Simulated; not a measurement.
All numbers below come from DFT PBE, scalar-relativistic, plane waves, PAW. All cells share a 420 eV cutoff and Γ-centred k meshes spaced at most about 0.3 Å⁻¹ (about 0.25 or finer for metals, 2π included). No spin polarisation.

These are static total energies at zero pressure.

Problem. Which of these relaxed structures of Ti₂SnTe₃ is the lowest in energy?
A. Space group P6/mmm (No. 191), hexagonal, a = 7.366 Å, c = 3.572 Å. Ti is surrounded by 6 Te at 2.78 Å; around Sn lie 2 Sn at 3.57 Å and 12 Te at 4.09 Å; Te has 4 Ti at 2.78 Å, 6 Te at 3.57–3.68 Å and 4 Sn at 4.09 Å.
B. Space group I4/mmm (No. 139), tetragonal, a = 4.280 Å, c = 19.959 Å. Around Ti lie 4 Te at 2.75 Å and 4 Ti at 3.03 Å; Sn is surrounded by 4 Te at 3.03 Å and 2 Te at 3.26 Å; Te on a site of symmetry 4mm is surrounded by 4 Ti at 2.75 Å and 1 Sn at 3.26 Å; around Te on a site of symmetry 4/mmm lie 4 Sn at 3.03 Å.
C. Space group P-6m2 (No. 187), hexagonal, a = 5.334 Å, c = 6.130 Å. Around Ti lie 1 Ti at 2.61 Å, 3 Sn at 3.34 Å, 3 Te at 3.34 Å, 1 Ti at 3.52 Å and 6 Te at 3.55 Å; Sn has 5 Te at 3.06–3.08 Å and 6 Ti at 3.34 Å; around Te on its first site lie 2 Sn at 3.06 Å, 3 Te at 3.08 Å and 6 Ti at 3.55 Å; Te on its second site has 2 Te at 3.06 Å, 3 Sn at 3.08 Å and 6 Ti at 3.34 Å; 1 more site not described.

Solution. B. The next of these, A, lies 217 meV/atom higher. Counting Te atoms around Sn and Ti (those within 1.25 times the shortest such distance or 1.15 times the sum of covalent radii, 1.27 where that leaves under three; the shortest distance is added where it exceeds 1.18 times the sum of covalent radii): B has Ti 4, Sn 6; A has Ti 6, Sn 12 from 4.1 Å; C has Ti 9, Sn 5. All come from invented guesses.

Spin–orbit coupling, which can matter for Te, is left out. Cells relaxed within their symmetry can be saddle points. Some types were kept out of the candidates beforehand, so the set may lack a known form.
